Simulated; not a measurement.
# AlIn2Sb2As polymorphs, one row open

These are results of DFT PBE, scalar-relativistic, plane waves, PAW, not measurements. Settings: cutoff 420 eV, Γ-centred meshes spaced at most about 0.3 Å⁻¹, and about 0.25 Å⁻¹ or finer for metals (2π included), Gaussian smearing. No spin polarisation.

Temperature and zero-point effects are left out. Rows are sorted by volume; energies count from the lowest form computed. Coordination counts As or Sb atoms around Al and In (for each partner element, those within 1.25 times its shortest distance or 1.15 times the sum of covalent radii, where it is the nearest in units of that sum or under 1.3; a plus sign parts groups by distance over the sum of covalent radii; the shortest distance is added where it exceeds 1.18 times the sum of covalent radii).

```tsv
row	form	source	atoms	coordination	V (Å³/atom)	gap on mesh (eV)	ΔE (meV/atom)
1	P6/mmm	invented	6	Al 8 from 3.0 Å, In 2+3	25.2	0	0
2	P4/mmm	invented	6	Al 2, In 4	30.0	0	365
3	Cmmm	invented	6	Al 4 from 3.4 Å, In 4	30.1	0	247
4	I4/mmm	invented	6	Al 4 from 2.9 Å, In 5	31.5	0	196
5	P6/mmm	invented	6	Al 2, In 6 from 4.0 Å	41.4	0	503
6	P6/mmm	invented	6	Al 6, In 1	42.4	0	?
```

The cell of row 6:

```cif
data_structure
_symmetry_space_group_name_H-M 'P6/mmm'
_symmetry_Int_Tables_number 191
_cell_length_a 5.2715
_cell_length_b 5.2715
_cell_length_c 10.5833
_cell_angle_alpha 90.000
_cell_angle_beta 90.000
_cell_angle_gamma 120.000
_cell_volume 254.70
loop_
_atom_site_label
_atom_site_type_symbol
_atom_site_symmetry_multiplicity
_atom_site_Wyckoff_symbol
_atom_site_fract_x
_atom_site_fract_y
_atom_site_fract_z
_atom_site_occupancy
Al1 Al 1 b 0.00000 0.00000 0.50000 1
In1 In 2 e 0.00000 0.00000 0.75999 1
Sb1 Sb 2 d 0.33333 0.66667 0.50000 1
As1 As 1 a 0.00000 0.00000 0.00000 1
```

Q: How far above the lowest form does the open row lie?

A: 0.50 eV/atom, which puts it above row 2 and level, within the accuracy, with row 5. Counting As or Sb atoms around Al and In, row 6 has Al 6, In 1 and the lowest form (row 1) has Al 8 from 3.0 Å, In 2+3. Row 6 holds Sb–Sb nets (shortest 3.04 Å); in the lowest form (row 1) the shortest Sb–Sb distance is 3.13 Å, near bonding range too.

An observed structure of this formula, if there is one, may be missing.

The k mesh leaves some 4 meV/atom of noise in the energy of each metallic cell. Spin–orbit coupling, which can matter for Sb, is left out. Cells relaxed within their symmetry can be saddle points. Some structure types and database cells were kept out of the candidates from the start, so a known form may be missing.
